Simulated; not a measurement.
**How far is this GdOF from the hull?**

These are results of DFT PBE, scalar-relativistic, plane waves, PAW, not measurements. Settings: cutoff 420 eV, Γ-centred meshes spaced at most about 0.3 Å⁻¹ (2π included), Gaussian smearing. Spin is collinear.

Energies over the elements count from the elements' standard structures at the same level (F₂, O₂ as molecules), with no fitted energy shifts.

These are static total energies at zero pressure. The 4f shell of Gd is treated without a Hubbard U, which places its levels poorly. Another magnetic order may lie lower.

The competitors are the elements and 4 reference phases of this chemical system (from databases or known types, among them Gd2O3, GdO, GdOF), relaxed at the same level; other known phases may be missing.

The candidate was reached from: PrSF type (P4/nmm).

```cif
data_structure
_symmetry_space_group_name_H-M 'P4/nmm:1'
_symmetry_Int_Tables_number 129
_cell_length_a 3.4909
_cell_length_b 3.4909
_cell_length_c 6.1864
_cell_angle_alpha 90.000
_cell_angle_beta 90.000
_cell_angle_gamma 90.000
_cell_volume 75.39
loop_
_atom_site_label
_atom_site_type_symbol
_atom_site_symmetry_multiplicity
_atom_site_Wyckoff_symbol
_atom_site_fract_x
_atom_site_fract_y
_atom_site_fract_z
_atom_site_occupancy
Gd1 Gd 2 c 0.50000 0.00000 0.26954 1
O1 O 2 c 0.50000 0.00000 0.63714 1
F1 F 2 a 0.00000 0.00000 0.00000 1
```

Question: Is it stable, and against what?

Answer: Not the lowest form: another structure of the same formula lies lower. Its formation energy is -3.652 eV/atom. The lowest competing phase at this composition is this:

| phase | space group | source | share of atoms | ΔE_f (eV/atom) |
| --- | --- | --- | --- | --- |
| GdOF | R-3m (No. 166) | Materials Project | 1.0000 | -3.792 |

The candidate lies 140 meV/atom above this phase. The candidate matches no cell in the subsets of the Crystallography Open Database and the Materials Project at hand. It is metastable at best. Whether it is a true minimum wasn't tested by phonons. It carries parallel moments up to 6.8 μB.
